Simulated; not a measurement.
# Zn vacancy in YbZn, calculated

Level of theory: PBE, no spin polarisation, scalar-relativistic; plane waves to 420 eV (PAW set soft_2), k-mesh 3×3×3.

The relaxed host crystal (no gap at this level of theory):

```
CELL_PARAMETERS angstrom
3.58599 0.00000 0.00000
0.00000 3.58599 0.00000
0.00000 0.00000 3.58599
ATOMIC_POSITIONS crystal
Yb 0.00000 0.00000 0.00000
Zn 0.50000 0.50000 0.50000
```

Supercell of 32 atoms, rows of the matrix [[0,-2,-2],[2,0,-2],[2,-2,0]] times the cell vectors; Zn vacancy at (0.500, 0.500, 0.500) in fractions of the cell above. Atoms are relaxed at the host's cell, from a start shaken by 0.03 Å near the defect.

Distances from the empty Zn site (Å), by shell of the perfect crystal:

```
shell  perfect crystal  relaxed, charge 0
 8 Yb             3.11               3.10
 6 Zn             3.59               3.61
```

```csv
charge,gap of the cell on the mesh (eV)
0,0.00
```

Formation energy of the neutral defect: 1.16 eV, taking atoms from and to the elements' standard states (no corrections for gases), so it belongs to those chemical potentials alone.

Caveats: 4f shell without a U, which puts 4f levels too near the Fermi level; small supercell, so energies and levels can be off by tenths of an eV; one random start near the defect, so other minima are possible.

Wall-clock times, where recorded: PBE cell relaxation (2 atoms), 2.5 s; PBE single point (32 atoms), 17 s; PBE relaxation (31 atoms), 8.3 min. They ran on 8 threads of Arm Neoverse V1. Each time covers all that its run computed. The machines were shared with other jobs. The program was a development build.
